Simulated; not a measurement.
Is this In₃Sb₂As stable against decomposition?

All numbers below come from an electronic-structure code, DFT PBE, scalar-relativistic, plane waves, PAW. Settings: cutoff 420 eV, Γ-centred meshes spaced at most about 0.3 Å⁻¹, and about 0.25 Å⁻¹ or finer for metals (2π included), Gaussian smearing. No spin polarisation.

Energies over the elements count from the elements' standard structures at the same level, with no fitted energy shifts.

These are static total energies at zero pressure. The k mesh leaves some 4 meV/atom of noise in the energy of each metallic cell. These runs have no spin–orbit coupling, which can matter for Sb. The reference form of As is held partly by dispersion forces, which this level lacks.

The competitors are the elements and 9 reference phases of this chemical system (from databases or known types, among them In2Sb, In2SbAs, In3As, In3Sb, In5Sb3, InAs, InSb, InSb3), relaxed at the same level; other known phases may be missing.

The candidate was reached from: Sb and As ordered on zinc blende sites.

```cif
data_structure
_symmetry_space_group_name_H-M 'P3m1'
_symmetry_Int_Tables_number 156
_cell_length_a 4.5897
_cell_length_b 4.5897
_cell_length_c 11.2418
_cell_angle_alpha 90.000
_cell_angle_beta 90.000
_cell_angle_gamma 120.000
_cell_volume 205.08
loop_
_atom_site_label
_atom_site_type_symbol
_atom_site_symmetry_multiplicity
_atom_site_Wyckoff_symbol
_atom_site_fract_x
_atom_site_fract_y
_atom_site_fract_z
_atom_site_occupancy
In1 In 1 a 0.00000 0.00000 0.01212 1
In2 In 1 b 0.33333 0.66667 0.66727 1
In3 In 1 c 0.66667 0.33333 0.32113 1
Sb1 Sb 1 b 0.33333 0.66667 0.92175 1
Sb2 Sb 1 c 0.66667 0.33333 0.57710 1
As1 As 1 a 0.00000 0.00000 0.25064 1
```

The lowest competing mixture at this composition:

| phase | space group | source | share of atoms | ΔE_f (eV/atom) |
| --- | --- | --- | --- | --- |
| InAs | F-43m (No. 216) | COD | 0.3333 | -0.244 |
| InSb | F-43m (No. 216) | COD | 0.6667 | -0.128 |

Task: What are the hull's energy here, the candidate's formation energy and its margin?

Result: The hull lies at -0.167 eV/atom, the weighted sum of the last column. The candidate has -0.145 eV/atom, which is 22 meV/atom above it (21 meV/atom from unrounded values). The candidate matches no cell in the subsets of the Crystallography Open Database and the Materials Project at hand. That margin is within the range where metastable phases are often made. Checks: phonons real on a 2×2×1 q mesh, imaginary between its points (to 6i cm⁻¹, which can come from the interpolation).
